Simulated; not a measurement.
Level of theory: DFT PBE, scalar-relativistic, plane waves, PAW. All cells share a 420 eV cutoff and Γ-centred k meshes spaced about 0.3 Å⁻¹ or finer (0.25 for metals, 2π included). No spin polarisation in the final relaxations.

These are static total energies at zero pressure. All come from trial cells, and lower structures may exist.

Question: These unrelaxed guesses for In3Te5 are each relaxed within their symmetry. Order them by the energy at which they end, lowest first.
A.

```
CELL_PARAMETERS angstrom
6.35806 0.00000 0.00000
0.00000 6.35806 0.00000
0.00000 0.00000 6.35806
ATOMIC_POSITIONS crystal
In 0.50000 0.00000 0.00000
In 0.00000 0.50000 0.00000
In 0.00000 0.00000 0.50000
Te 0.00000 0.50000 0.50000
Te 0.50000 0.00000 0.50000
Te 0.50000 0.50000 0.00000
Te 0.00000 0.00000 0.00000
Te 0.50000 0.50000 0.50000
```

B.

```
CELL_PARAMETERS angstrom
8.12951 0.00000 0.00000
-4.06475 7.04036 0.00000
0.00000 0.00000 4.51720
ATOMIC_POSITIONS crystal
In 0.64530 0.00000 0.50000
In 0.00000 0.64530 0.50000
In 0.35470 0.35470 0.50000
Te 0.22931 0.00000 0.00000
Te 0.00000 0.22931 0.00000
Te 0.77069 0.77069 0.00000
Te 0.33333 0.66667 0.00000
Te 0.66667 0.33333 0.00000
```

Answer: A (ends in Pm-3m, 0 meV/atom), B (ends in P-62m, 148 meV/atom).

These runs have no spin–orbit coupling, which can matter for Te. In Pm-3m, P-62m an odd number of electrons in the primitive cell allows no gap without spin; a larger cell or a magnetic state could open one. A magnetic state wasn't ruled out in cells without spin, among them Pm-3m, P-62m. Cells relaxed within their symmetry can be saddle points. Some structure types and database cells were kept out of the candidates from the start, so a known form may be missing.

Time and hardware: 4 of the runs behind this (PBE cell relaxation; inputs of 8 atoms) needed 12 s to 10 min of wall time each, on one thread of Arm Neoverse V1. Launch command: `dft run input.yaml --threads 1 --pin off --max-ram 2560MiB --backend cpu --events-out ev --progress --plain --runs-dir out`. The hosts were shared with other jobs. The program was a development build.
